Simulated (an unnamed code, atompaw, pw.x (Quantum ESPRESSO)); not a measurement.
**Equation-of-state test of one PAW (atompaw) potential (Zn)**

- Element: zinc (Zn)
- Generator: atompaw 4.2.0.5
- Type: PAW
- Functional: LDA (PW92)
- Relativity: scalar-relativistic
- Frozen core: [Ar] 3d10
- Valence charge: 2
- Reference configuration: 4s2 4p0
- Partial waves: 4s (bound); 4s channel at 0.9 Ry; 4p (bound, empty); 4p channel at 3.05 Ry; 4d channel at -0.2 Ry
- Local potential: bessel scheme, radius 2.05 bohr
- Core correction: smooth core density matched at 1.95 bohr
- Augmentation charge: sinc compensation charge, radius 2.05 bohr; PAW radius 2.70 bohr; waves and projectors: bloechl

Atomic tests: cutoffs needed: 6 Ry and 8 Ry (the cutoffs (Ry, on a coarse ladder) from which the occupation-weighted sum of valence levels, in a spherical-Bessel basis at the reference potential, stays within 10 and 1 mRy of its value at 400 Ry); ghost test: no extra level below or beside the all-electron valence levels (s, p, d, f tested) (spherical-Bessel basis up to 400 Ry, 20 bohr box); lowest eigenvalue of the overlap operator: 0.43 (s channel).

Crystal test: bcc Zn in pw.x 7.5, no spin, 15³ k-points, Fermi–Dirac smearing 0.01 Ry, cutoffs 40/400 Ry. The reference is all-electron LAPW (unnamed code) with the same functional, mesh and smearing; V0 and B0 come from Birch–Murnaghan fits to the pressures at five volumes. Errors are pseudo minus all-electron; Δ is the rms difference of the E(V) curves that follow from these fits, minima aligned, over ±6 % about the mean V0. Mesh and smearing are coarse, so the numbers serve the comparison and aren't converged zero-temperature values; the lattice is a test structure that the element need not adopt.

All-electron: a0 = 3.014 Å (V0 = 13.69 Å³/atom), B0 = 94.2 GPa.

Q: How far does the potential miss the all-electron equation of state?

A: mean pressure error (GPa): +7.85. The pressure does not cross zero within the volumes sampled, so no fit is given. The largest radius (2.70 bohr) exceeds half the bond length (2.46 bohr), so the spheres overlap, which is one possible source of error among others. This is a poor potential for the solid. The logarithmic derivative shows an extra or strongly shifted pseudo pole above the reference energy (d near 0.59 Ry).

```csv
V (Å³/atom),P all-electron (GPa),P pseudo (GPa)
12.853,7.02,15.84
13.191,3.86,12.18
13.529,1.15,8.98
13.867,-1.17,6.19
14.205,-3.16,3.75
```

Q: At the middle volume, how do free energy and pressure move when the wave cutoff is lowered (ecutrho held at 400 Ry)?

A:

```
cutoff (Ry)  shift of F (meV/atom)  shift of P (GPa)
         18                   +1.4             -0.04
         24                   +0.2             +0.00
         32                   +0.1             -0.00
```

The run at the middle volume (120 k-points, 6 iterations) took about 3.1 s on one core of a shared host (Intel(R) Xeon(R) 6975P-C, 192 threads, 1512 GiB, load 92).
